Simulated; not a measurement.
# RhO2: the effect of functional

RhO2:

```xyz
3
Lattice="0.0000 2.3968 2.3968 2.3968 0.0000 2.3968 2.3968 2.3968 0.0000" Properties=species:S:1:pos:R:3 pbc="T T T"
Rh    0.0000    0.0000    0.0000
O     1.1984    1.1984    1.1984
O     3.5951    3.5951    3.5951
```

The cell comes from a database or a generator and needn't be the stable form of this composition.

Alike in all runs:

| Item | Value |
| --- | --- |
| Program | unnamed code |
| Task | relaxation of cell and atoms |
| Potentials or basis | built-in PAW |
| Cutoff | 420 eV (not typed: the program's choice for these potentials) |
| k mesh | 10 × 10 × 10 |
| Occupations | fermi-dirac, width 0.05 eV |
| Spin | no spin polarisation |

Each run relaxes the cell or the atoms first.

```tsv
functional	relaxed volume (Å³/atom)	relaxed volume (Å³/atom)
LDA	?	?
PBEsol	9.49	9.49
RPBE	10.10	10.10
```

What does the run with functional LDA give?

Relaxed volume 9.25 Å³/atom; relaxed volume 9.25 Å³/atom.

Caveats: the plane-wave basis is chosen anew once the cell has moved, so the energies of steps on either side of that aren't comparable; an odd number of electrons without spin polarisation forces a metal; a magnetic or distorted state may lie lower; the PAW data sets come from PBE, with cores solved anew for the run's functional, which leaves a small shift of forces and pressure.

Runs at the PBE level aren't shown here.

Wall-clock times with 3 atoms in the input: LDA cell relaxation, 2.1 s; PBEsol cell relaxation, 2.5 s; RPBE cell relaxation, 3 s. They ran on 2 threads of AMD EPYC 9R45 (Zen 5). Launch command: `dft run input.yaml --threads 2 --pin off --max-ram 5632MiB --backend cpu --events-out ev --progress --plain --runs-dir out`. The times give a sense of scale, and aren't a controlled comparison. The hosts were shared with other jobs. The program was a development build.
